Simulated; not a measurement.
GdBr3 in the BiF3-type structure

The computed numbers are results of PBE+U (U_eff = 6 eV on Gd 4f), scalar-relativistic (collinear spin) in a plane-wave PAW code at 420 eV, Γ-centred 6×6×6 mesh, 0.05 eV Gaussian smearing. The datasets are the program's generated set soft_2.

```
Gd Br
1.0
     0.00000    3.71749    3.71749
     3.71749    0.00000    3.71749
     3.71749    3.71749    0.00000
Gd Br
1 3
Direct
  0.00000 0.00000 0.00000
  0.50000 0.50000 0.50000
  0.25000 0.25000 0.25000
  0.75000 0.75000 0.75000
```

This is a trial structure; measured cells of the compound in the Crystallography Open Database are in space group C2/m.

Magnetic state: ferromagnetic, site spin moments Gd 7.06 μB.

The cell has space group Fm-3m (read at 0.01 Å). In it the stress is 0.00, 0.00, 0.00, 0.00, 0.00, 0.00 GPa and the largest force component 0.000 eV/Å. Each change below starts from this cell, without further relaxation. Stress is in GPa, positive in compression, in the order xx, yy, zz, yz, xz, xy; energies are counted from the cell above.

Task: What happens when atom 1 (Gd) is moved by 0.08 Å along z?

Result: The energy changes by -4.3 meV per cell, and the force on it along the shift is 0.106 eV/Å (−F/u = -1.32 eV/Å²). Stress: 0.07, 0.07, 0.03, 0.00, 0.00, 0.00.
```
atom  Fx (eV/Å)     Fy      Fz
 Gd1      0.000  0.000   0.106
 Br2      0.000  0.000  -0.186
 Br3      0.000  0.000   0.040
 Br4      0.000  0.000   0.040
```

Task: What stress follows from an engineering strain of 1 % in xz, atoms carried along?

Result: 0.01, 0.01, 0.01, 0.00, -0.33, 0.00 GPa; the energy changes by 1.1 meV per cell.
| atom | Fx (eV/Å) | Fy | Fz |
| --- | --- | --- | --- |
| Gd1 | 0.000 | 0.000 | 0.000 |
| Br2 | 0.000 | 0.000 | 0.000 |
| Br3 | 0.000 | 0.052 | 0.000 |
| Br4 | 0.000 | -0.052 | 0.000 |
The change of the stress over the strain gives a clamped-atom stiffness of about 33 GPa for this component.
In a harmonic crystal the energy would rise by V(½Cε² − σ₀ε), with σ₀ the stress of the unstrained cell, = 1.0 meV, which matches.

Task: All atoms and the cell are disturbed at random:
```
CELL_PARAMETERS angstrom
0.02203 3.77776 3.66648
3.67278 0.03254 3.65597
3.71841 3.81289 -0.01309
ATOMIC_POSITIONS crystal
Gd 0.00772 0.00176 0.00405
Br 0.49822 0.49452 0.50308
Br 0.24590 0.25701 0.24638
Br 0.74817 0.74671 0.74648
```
Give the energy change, the stress and the forces.

Result: 3.5 meV per cell; stress 0.38, 0.55, 0.38, 0.35, 0.17, -0.35 GPa. The gap on the mesh goes from 1.36 eV to 1.28 eV.
| atom | Fx (eV/Å) | Fy | Fz |
| --- | --- | --- | --- |
| Gd1 | 0.059 | 0.023 | 0.111 |
| Br2 | -0.058 | -0.244 | -0.036 |
| Br3 | -0.104 | 0.105 | -0.028 |
| Br4 | 0.103 | 0.116 | -0.047 |

Scalar-relativistic only: spin–orbit splittings of the heavy atoms' levels are missing. The run wasn't fully tested for a lower electronic state. Site moments are of spin, integrated over atomic spheres. A displaced or strained copy of the relaxed cell lay 1.1 meV/atom lower, so the structure isn't a true minimum at this level.

Cost: 4 timed runs behind this (inputs of 4 atoms) took 14 to 77 s of wall time each, on 2 threads of Arm Neoverse V2. Launch command: `dft run input.yaml --threads 2 --pin off --max-ram 2662MiB --backend cpu --events-out ev --progress --plain --runs-dir out`. The hosts were shared with other jobs. The program was a development build.
